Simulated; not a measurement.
These are results of an electronic-structure code, DFT PBE, scalar-relativistic, plane waves, PAW, and for the lanthanide a 4f-in-core norm-conserving potential, not measurements. Settings: cutoff 690 eV, Γ-centred meshes spaced at most about 0.3 Å⁻¹, and about 0.25 Å⁻¹ or finer for metals (2π included), Gaussian smearing. No spin polarisation in the final relaxations.

These are static total energies at zero pressure. All come from trial cells, and lower structures may exist.

Problem. Order these relaxed structures of SmHfW by energy, lowest first, with the energy over the lowest of them.
A.

```cif
data_structure
_symmetry_space_group_name_H-M 'P4/nmm:1'
_symmetry_Int_Tables_number 129
_cell_length_a 4.1982
_cell_length_b 4.1982
_cell_length_c 7.8496
_cell_angle_alpha 90.000
_cell_angle_beta 90.000
_cell_angle_gamma 90.000
_cell_volume 138.35
loop_
_atom_site_label
_atom_site_type_symbol
_atom_site_symmetry_multiplicity
_atom_site_Wyckoff_symbol
_atom_site_fract_x
_atom_site_fract_y
_atom_site_fract_z
_atom_site_occupancy
Sm1 Sm 2 a 0.00000 0.00000 0.00000 1
Hf1 Hf 2 c 0.50000 0.00000 0.61716 1
W1 W 2 c 0.50000 0.00000 0.28067 1
```

B.

```cif
data_structure
_symmetry_space_group_name_H-M 'P-6m2'
_symmetry_Int_Tables_number 187
_cell_length_a 5.0054
_cell_length_b 5.0054
_cell_length_c 3.1383
_cell_angle_alpha 90.000
_cell_angle_beta 90.000
_cell_angle_gamma 120.000
_cell_volume 68.09
loop_
_atom_site_label
_atom_site_type_symbol
_atom_site_symmetry_multiplicity
_atom_site_Wyckoff_symbol
_atom_site_fract_x
_atom_site_fract_y
_atom_site_fract_z
_atom_site_occupancy
Sm1 Sm 1 a 0.00000 0.00000 0.00000 1
Hf1 Hf 1 d 0.33333 0.66667 0.50000 1
W1 W 1 f 0.66667 0.33333 0.50000 1
```

Solution. B (0 meV/atom), A (213 meV/atom). Forms: B P-6m2; A P4/nmm. Counting all near atoms (those within 1.25 times the shortest distance at each site; a plus sign parts nearer from farther groups): B has Sm 14, Hf 11, W 11; A has Sm 8+4, Hf 1+4, W 1+8. Even the lowest lies +0.53 eV/atom against the elements.

These runs have no spin–orbit coupling, which can matter for Hf and W. Cells relaxed within their symmetry can be saddle points. Some structure types and database cells were kept out of the candidates from the start, so a known form may be missing.

The lanthanide is trivalent by construction, without f bands, f moments or other valences. The reference runs of the other elements, and any phases without the lanthanide, used 420 eV, which shifts energies against them by under 10 meV/atom. The lanthanide's reference is the lowest of its hcp, dhcp and fcc cells.

Of two of the runs behind this (PBE cell relaxation; inputs of 3 to 6 atoms), the shorter needed 9.3 min of wall time and the longer 21 min, on one thread of Arm Neoverse N1. Launch command: `dft run input.yaml --threads 1 --pin off --max-ram 2560MiB --backend cpu --events-out ev --progress --plain --runs-dir out`. The hosts were shared with other jobs. The program was a development build.
